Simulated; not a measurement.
**YBrO: settings compared**

The command:

```bash
dft run input.yaml --threads 1 --pin off --max-ram 2560MiB --backend cpu --events-out ev --progress --plain --runs-dir out
```

Input:

```yaml
crystal:
  lattice:
    - [4.004834, 0.0, 0.0]
    - [0.0, 4.004834, 0.0]
    - [0.0, 0.0, 6.769123]
  atoms:
    - { symbol: "Y", position: [0.0, 0.5, 0.18] }
    - { symbol: "Y", position: [0.5, 0.0, 0.82] }
    - { symbol: O, position: [0.0, 0.0, 0.0] }
    - { symbol: O, position: [0.5, 0.5, 0.0] }
    - { symbol: Br, position: [0.0, 0.5, 0.64] }
    - { symbol: Br, position: [0.5, 0.0, 0.36] }
  symmetry: { tolerance: 0.0003 }
kpoints:
  mp_grid: { grid: [5, 5, 3], shift: [0, 0, 0] }
magnetization:
  spin_polarized: false
scf:
  occupations: { method: cold, width: 0.0258 }
hamiltonian:
  pseudopotentials: { kind: paw }
  xc: pbe
basis:
  ecutwfc: 420
output:
  forces: true
  stress: true
  eigenvalues: true
```

Origin of the cell: a known structure type with other elements, at an estimated volume, so it need not be a known compound.

Output of this run (shortened):

```
Pseudopotentials: kind: paw
Pseudopotential: Y, paw, valence charge 11, recommended cutoff 420 eV (normal), Y.paw
Pseudopotential: O, paw, valence charge 6, recommended cutoff 420 eV (normal), O.paw
Pseudopotential: Br, paw, valence charge 7, recommended cutoff 420 eV (normal), Br.paw
Functional definition: PBE
  exchange = pbe_x(kappa = kappa, mu = beta*pi^2/3)
  correlation = pbe_c(beta = beta)
Crystal: 6 atoms, lattice volume = 108.568 Å³
Basis set: ecut = 420 eV, 2119 PW (Γ), exchange–correlation on 54×54×96 points (8 copies of the dense FFT grid, shifted against one another)
Bands: 30, of which v1, the nominal top of the filled ones, is band 24 counted from 1 (23 counted from 0)
Symmetry: 16 space group operations
Space group: P4/nmm (ITA 129), of the structure as read, at distance tolerance 1.4e-3 Å
[… 7 lines left out …]
Initial density: superposition of atomic densities (neutral atoms: chi_scale 0, normalization atom), corrected by the library's trained network
Functional: x = pbe(κ = 0.804, μ = 0.219515), c = pbe(β = 0.066725)
SCF iter   1: F=—  HF=-14410.272561 eV  Δρ=1.46e-3  dr2=1.34e-3
SCF iter   2: F=—  HF=-14410.273328 eV  S|Δr|=    0.00e0  Δρ=8.21e-4  dr2=4.22e-4  defer=4
SCF iter   3: F=—  HF=-14410.273867 eV  S|Δr|=    0.00e0  Δρ=5.41e-4  dr2=2.87e-4
SCF iter   4: F=—  HF=-14410.273820 eV  S|Δr|=    0.00e0  Δρ=7.73e-5  dr2=4.14e-6
SCF iter   5: F=—  HF=-14410.273794 eV  S|Δr|=    0.00e0  Δρ=2.09e-5  dr2=3.60e-7
SCF iter   6: F=-14410.273794 eV  HF=-14410.273794 eV  S|Δr|=    0.00e0  Δρ=6.24e-6  dr2=4.26e-8
SCF 1 converged in 6 iterations: F = -14410.273794 eV  dr2 = 4.26e-8
SCF converged after 6 iterations
Stability not checked: this state was not tested for a lower state beside it, because cold or Methfessel-Paxton smearing, or corrected tetrahedra, fill the levels in a way that the test cannot read (fill_not_monotonic; […]
Free energy (F): -14410.273794 eV
Harris-Foulkes:  -14410.273794 eV  (|F-HF|=2.56e-9)
Internal energy: -14410.273794 eV  (E = F + TS)
E sigma→0 (E₀):  -14410.273794 eV
Fermi energy:    10.243393 eV
--- Per-component energies (eV) ---
  E_band       = -175.723024
  E_kinetic    = 1229.079313
  E_local      = -2420.206322  (includes V_loc(G=0)·N_el)
  E_nonlocal   = 335.789203
  E_hartree    = 839.732731
  E_xc         = -1028.071640
  E_vxc        = -800.009091  (∫ρ·V_xc dr)
  E_paw        = -10459.203701  (= ΣΔE_a)
  E_vpaw       = -199.851612  (= ΣTr[D̂ρ^β])
  E_aug_tail   = 0.004861  (compensation charges beyond the density's cutoff)
  E_ewald      = -2907.398240
  E_smearing   = -0.000000  (= −TS)
  Σ components = -14410.273794   (vs F -14410.273794, Δ=0.00e0)
--- Forces (eV/Å), atoms counted from 1 ---
  atom   1  Y      0.000000     0.000000    -2.569960
  atom   2  Y      0.000000     0.000000     2.569960
  atom   3  O      0.000000     0.000000    -0.000000
  atom   4  O      0.000000     0.000000     0.000000
  atom   5  Br     0.000000     0.000000    -0.630966
  atom   6  Br     0.000000     0.000000     0.630966
  max |Σ_I F_I| component: 0.00e0 eV/Å
--- Stress (GPa, compression-positive) ---
       -1.745548       0.000000       0.000000
        0.000000      -1.745548       0.000000
        0.000000       0.000000       0.256571
  P = ⅓ Tr σ = -1.0782 GPa (-10.782 kbar)
```

The same input was run again with these changes:

1. `scf.lower_state_search` default → light; `basis.ecutrho_ratio` default → 9
2. `scf.algorithm` default → density_mixing
3. `basis.ecutrho_ratio` default → 6; `scf.eigensolver.kind` default → davidson; `basis.precision` default → f64
4. `scf.mixing` default → { algorithm: anderson, beta: 0.001, ndim: 1 }; `scf.max_iter` default → 60

```json
{"run": "base", "end": "converged", "SCF iterations": "6", "P (GPa)": "-1.08", "max force component (eV/Å)": "2.570", "moment (μB)": "–", "ΔE(σ→0) (meV/atom)": "0"}
{"run": "1", "end": "converged", "SCF iterations": "6", "P (GPa)": "-1.08", "max force component (eV/Å)": "2.570", "moment (μB)": "–", "ΔE(σ→0) (meV/atom)": "0.00"}
{"run": "2", "end": "converged", "SCF iterations": "6", "P (GPa)": "-1.08", "max force component (eV/Å)": "2.570", "moment (μB)": "–", "ΔE(σ→0) (meV/atom)": "0.00"}
{"run": "3", "end": "converged", "SCF iterations": "6", "P (GPa)": "-1.08", "max force component (eV/Å)": "2.570", "moment (μB)": "–", "ΔE(σ→0) (meV/atom)": "0.00"}
{"run": "4", "end": "SCF not converged", "SCF iterations": "60", "P (GPa)": "–", "max force component (eV/Å)": "–", "moment (μB)": "–", "ΔE(σ→0) (meV/atom)": "–"}
```

Energies are compared only where functional, datasets, charge and starting cell are the same.

The base run took 2.9 s of wall time on 1 CPU thread(s) of a shared host, from the program's own first density.
